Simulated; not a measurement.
Theory: DFT PBE, scalar-relativistic, plane waves, PAW. All cells share a 420 eV cutoff and Γ-centred k meshes spaced at most about 0.3 Å⁻¹ (about 0.25 or finer for metals, 2π included). No spin polarisation.

Each guess is relaxed in cell and atoms at zero pressure, on a coarse mesh first where it starts far from rest and then on a converged one. The steps can't lower the symmetry of the start, but it can rise. Energies are static (0 K, no zero-point motion).

Two unrelaxed guesses for Sn3SbSe:

A.

```cif
data_structure
_symmetry_space_group_name_H-M 'P4/mmm'
_symmetry_Int_Tables_number 123
_cell_length_a 4.6215
_cell_length_b 4.6215
_cell_length_c 7.6159
_cell_angle_alpha 90.000
_cell_angle_beta 90.000
_cell_angle_gamma 90.000
_cell_volume 162.67
loop_
_atom_site_label
_atom_site_type_symbol
_atom_site_symmetry_multiplicity
_atom_site_Wyckoff_symbol
_atom_site_fract_x
_atom_site_fract_y
_atom_site_fract_z
_atom_site_occupancy
Sn1 Sn 2 f 0.50000 0.00000 0.00000 1
Sn2 Sn 1 c 0.50000 0.50000 0.00000 1
Sb1 Sb 1 a 0.00000 0.00000 0.00000 1
Se1 Se 1 b 0.00000 0.00000 0.50000 1
```

B.

```cif
data_structure
_symmetry_space_group_name_H-M 'Pm-3m'
_symmetry_Int_Tables_number 221
_cell_length_a 5.0171
_cell_length_b 5.0171
_cell_length_c 5.0171
_cell_angle_alpha 90.000
_cell_angle_beta 90.000
_cell_angle_gamma 90.000
_cell_volume 126.29
loop_
_atom_site_label
_atom_site_type_symbol
_atom_site_symmetry_multiplicity
_atom_site_Wyckoff_symbol
_atom_site_fract_x
_atom_site_fract_y
_atom_site_fract_z
_atom_site_occupancy
Sn1 Sn 3 c 0.00000 0.50000 0.50000 1
Sb1 Sb 1 b 0.50000 0.50000 0.50000 1
Se1 Se 1 a 0.00000 0.00000 0.00000 1
```

Question: Which guess leads to the lower structure, and by how much?

Answer: A ends lower, by 282 meV/atom. A: P4/mmm at 32.5 Å³/atom → P4/mmm at 39.6 Å³/atom; B: Pm-3m at 25.3 Å³/atom → Pm-3m (antiperovskite type) at 38.3 Å³/atom. Counting Sb or Se atoms around Sn (for each partner element, those within 1.25 times its shortest distance or 1.15 times the sum of covalent radii, where it is the nearest in units of that sum or under 1.3; the shortest distance is added where it is long for a bond; a slash parts the counts of unlike sites), the end of A has Sn 2/4 from 4.2 Å and the end of B has Sn 2. End of A. Conventional cell: a = 6.006 Å, c = 5.493 Å. Sn on a site of symmetry mmm is surrounded by 2 Sb at 3.00 Å and 2 Sn at 3.00 Å; Sb has 2 Se at 2.75 Å and 4 Sn at 3.00 Å; around Se lie 2 Sb at 2.75 Å; 1 more site not described. End of B. Conventional cell: a = 5.762 Å. Sn has 2 Sb at 2.88 Å, 4 Se at 4.07 Å and 8 Sn at 4.07 Å; Sb has 6 Sn at 2.88 Å; Se is surrounded by 12 Sn at 4.07 Å (long contacts).

Ends held by symmetry can be saddle points. Neither end is the lowest form computed: that has space group R3m (No. 160) and lies 273 meV/atom below the better end. Even the lowest of the cells shown lies +0.39 eV/atom against the elements. These runs have no spin–orbit coupling, which can matter for Sb. Some structure types and database cells were kept out of the candidates from the start, so a known form may be missing.
